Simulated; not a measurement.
Level of theory: DFT PBE, scalar-relativistic, plane waves, PAW. Cutoff 420 eV, Γ-centred meshes of about 0.25 Å⁻¹ or finer for metals and 0.3 Å⁻¹ for insulators (2π included), Gaussian smearing. No spin polarisation.

Temperature and zero-point effects are left out.

Compare these two cells of Si₃As₂, each relaxed at this level.

A.

```
CELL_PARAMETERS angstrom
3.76374 0.00000 0.00000
-1.88187 3.25949 0.00000
0.00000 0.00000 19.59628
ATOMIC_POSITIONS crystal
Si 0.00000 0.00000 0.06037
Si 0.33333 0.66667 0.10273
Si 0.33333 0.66667 0.22274
Si 0.00000 0.00000 0.93963
Si 0.66667 0.33333 0.89727
Si 0.66667 0.33333 0.77726
As 0.33333 0.66667 0.72228
As 0.66667 0.33333 0.27772
As 0.33333 0.66667 0.46557
As 0.66667 0.33333 0.53443
```

B.

```
CELL_PARAMETERS angstrom
3.74212 0.00000 0.00000
-1.87106 3.24077 0.00000
0.00000 0.00000 20.40304
ATOMIC_POSITIONS crystal
Si 0.33333 0.66667 0.52057
Si 0.66667 0.33333 0.47943
Si 0.66667 0.33333 0.36419
Si 0.33333 0.66667 0.63581
Si 0.00000 0.00000 0.05728
Si 0.00000 0.00000 0.94272
As 0.00000 0.00000 0.68887
As 0.00000 0.00000 0.31113
As 0.33333 0.66667 0.11009
As 0.66667 0.33333 0.88991
```

**Question.** Which would you expect to be lower, and how large is the difference?

**Answer.** B is lower, by 38 meV/atom. A has space group P-3m1 (No. 164), 24.0 Å³/atom and a gap of 0.49 eV on its mesh; B has space group P-3m1 (No. 164), 24.7 Å³/atom and a gap of 0.88 eV. Counting As atoms around Si (those within 1.25 times the shortest such distance or 1.15 times the sum of covalent radii, 1.27 where that leaves under three; a plus sign parts nearer from farther groups; the shortest distance is added where it exceeds 1.18 times the sum of covalent radii; a slash parts the counts of unlike sites), A has Si 3/3 from 4.1 Å/3 from 4.8 Å and B has Si 3/3+3 from 4.1 Å. A holds Si–Si nets (shortest 2.33 Å) and As–As nets (shortest 2.56 Å); B holds Si–Si nets (shortest 2.32 Å). In A, Si on its first site is surrounded by 4 Si at 2.33–2.37 Å; Si on its second site is surrounded by 4 Si at 2.33–2.35 Å; around As on its first site lie 3 Si at 2.43 Å; 2 more sites not described. In B, around Si on its first site lie 4 Si at 2.32–2.35 Å; around Si on its second site lie 1 Si at 2.35 Å and 3 As at 2.42 Å; As on its first site is surrounded by 3 Si at 2.42 Å; 2 more sites not described. Both come from trial cells of a structure search.

No dispersion correction is applied, so the spacing and binding between layers, chains or molecules are poorly described (P-3m1 at 24.0 Å³/atom, P-3m1 at 24.7 Å³/atom), and this can change margins and order among such cells. Kohn–Sham gaps at this level usually fall short of measured ones. With atoms moved at random, A and B came back.

Wall-clock times, where recorded: PBE cell relaxation (2 runs, 10 atoms), 87 s to 4.5 min each on one thread; PBE phonon run, 17 min on 3 threads. They ran on Intel Xeon Platinum 8259CL (Skylake/Cascade Lake). Launch command of the longest: `dft run input.yaml --threads 3 --pin off --max-ram 7680MiB --backend cpu --events-out ev --progress --plain --runs-dir out`. This isn't a like-for-like benchmark. The hosts were shared, and the program was a development build.
